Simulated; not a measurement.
Calculated electrostatic potentials at the O nuclei for VO2 at a changed volume

Cell: an entry of the Crystallography Open Database (COD), relaxed with PBE at fixed cell and then changed (volume scaled by 1.04, ions relaxed).

Space group P2_1/c (No. 14); a = 5.4193, b = 4.5764, c = 5.4457 Å, β = 115.24°.

| site | Wyckoff | site symmetry | x | y | z |
| --- | --- | --- | --- | --- | --- |
| V | 4e | 1 | 0.2484 | 0.0085 | 0.2237 |
| O5 | 4e | 1 | 0.1020 | 0.7991 | 0.8995 |
| O9 | 4e | 1 | 0.4023 | 0.3040 | 0.0978 |

One atom of each set is listed.

Method: Kohn–Sham DFT, PBE, plane waves and PAW, scalar-relativistic, collinear spin, 420 eV cutoff, Γ-centred 8×8×8 k-points, Fermi–Dirac smearing 0.05 eV. Start moments as typed (μB): 1 on each V, none on the rest.

The potential at a nucleus is that of all electrons and the other nuclei. A higher potential binds the core electrons more strongly, so differences between sites of one element are the initial-state part of core-level shifts.

Problem. Rank the O sites by the potential at the nucleus, lowest first, and give each against the lowest.
A. O9: 3 V at 1.87–2.03 Å
B. O5: 3 V at 1.86–2.04 Å

Solution. A (0.00 V), B (0.19 V).

Semilocal functionals can leave a metal where correlation in the d or f shell opens a gap in the real compound, and that would change the values at and beside V. All moments are parallel here, as the start or the cell imposes; many such compounds order antiparallel, where fields and spin densities carried over to other atoms largely cancel. The magnetic order is the one that the run reached from its start moments, not necessarily the measured one.

The run behind this (12 atoms in its input) took 3.7 min on 4 threads of AMD EPYC 7B13 (Zen 3), with a peak memory of 2.4 GiB. The command was `dft run input.yaml --threads 4 --pin off --max-ram 8192MiB --backend cpu --events-out ev --progress --plain --runs-dir out`. The host was shared with other jobs. The program was a development build.
